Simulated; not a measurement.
Sn2GeSe2 under compression: one row to predict

The cell was found from a structure generator's guess, not taken from experiment.

Theory: DFT PBE, scalar-relativistic, plane waves, PAW. Plane waves to 420 eV, a 12×12×4 mesh through Γ for the 5-atom cell and 0.10 eV Gaussian smearing; no spin polarisation.

```
CELL_PARAMETERS angstrom
3.90841 0.00000 0.00000
-1.95420 3.38478 0.00000
0.00000 0.00000 9.67722
ATOMIC_POSITIONS crystal
Sn 0.66667 0.33333 0.37392
Sn 0.33333 0.66667 0.62608
Ge 0.00000 0.00000 0.00000
Se 0.66667 0.33333 0.82637
Se 0.33333 0.66667 0.17363
```

The cell was set to several volumes, with shape and atoms relaxed at each where symmetry leaves them free. Pressure is positive in compression, and energies count from the lowest row. No row has a gap on its mesh.

```tsv
row	V (Å³/atom)	P (GPa)	ΔE (meV/atom)
1	22.532	7.58	65.7
2	23.300	5.22	35.1
3	24.068	?	?
4	24.836	1.54	3.5
5	25.604	0.00	0.0
6	26.372	-1.28	3.2
7	27.140	-2.34	12.0
8	28.165	-3.45	30.6
```

**Question.** Find B = −V·ΔP/ΔV from rows 4 and 6 and from rows 1 and 2, and from the two its slope B′ and its value B0 at zero pressure.

**Answer.** Rows 4 and 6 give −(24.836 + 26.372)/2 × (-1.28 − (1.54))/(26.372 − 24.836) = 47.0 GPa at a mean pressure of 0.13 GPa. Rows 1 and 2 give −(22.532 + 23.300)/2 × (5.22 − (7.58))/(23.300 − 22.532) = 70.4 GPa at a mean pressure of 6.40 GPa. So B′ = (70.4 − 47.0)/(6.40 − (0.13)) = 3.73 and B0 = 47.0 − 3.73 × (0.13) = 46.5 GPa. A third-order Birch–Murnaghan fit to all the energies gives B0 = 45.4 GPa and B′ = 4.2.

**Question.** Estimate the pressure and energy of row 3.

**Answer.** From row 5, V0 = 25.604 × (1 + (0.00)/46.5) = 25.604 Å³/atom. Murnaghan's form P = (B0/B′)·[(V0/V)^B′ − 1] gives (46.5/3.73) × [(25.604/24.068)^3.73 − 1] = 3.24 GPa; the computed pressure is 3.27 GPa, so the estimate is off by -0.03 GPa. The work of compression from row 4, with the mean of the two pressures, gives ΔE = 3.5 + (3.24 + 1.54)/2 × (24.836 − 24.068)/160.2 × 1000 = 15.0 meV/atom (1 eV/Å³ = 160.2 GPa); the computed value is 15.0 meV/atom.

All volumes keep the k mesh of the relaxed cell. A later test with randomly moved atoms ended 17 meV/atom lower on a coarse mesh, in C2/m at a loose tolerance, which is no clear verdict on its stability.

Wall time of the runs with 5 atoms in the input, where recorded: PBE fixed-volume relaxation (7 runs), 27 to 39 s each; PBE cell relaxation, 47 s. They ran on one thread of AMD EPYC 9R45 (Zen 5). Launch command: `dft run input.yaml --threads 1 --pin off --max-ram 2560MiB --backend cpu --events-out ev --progress --plain --runs-dir out`. This isn't a like-for-like benchmark. The hosts were shared, and the program was a development build.
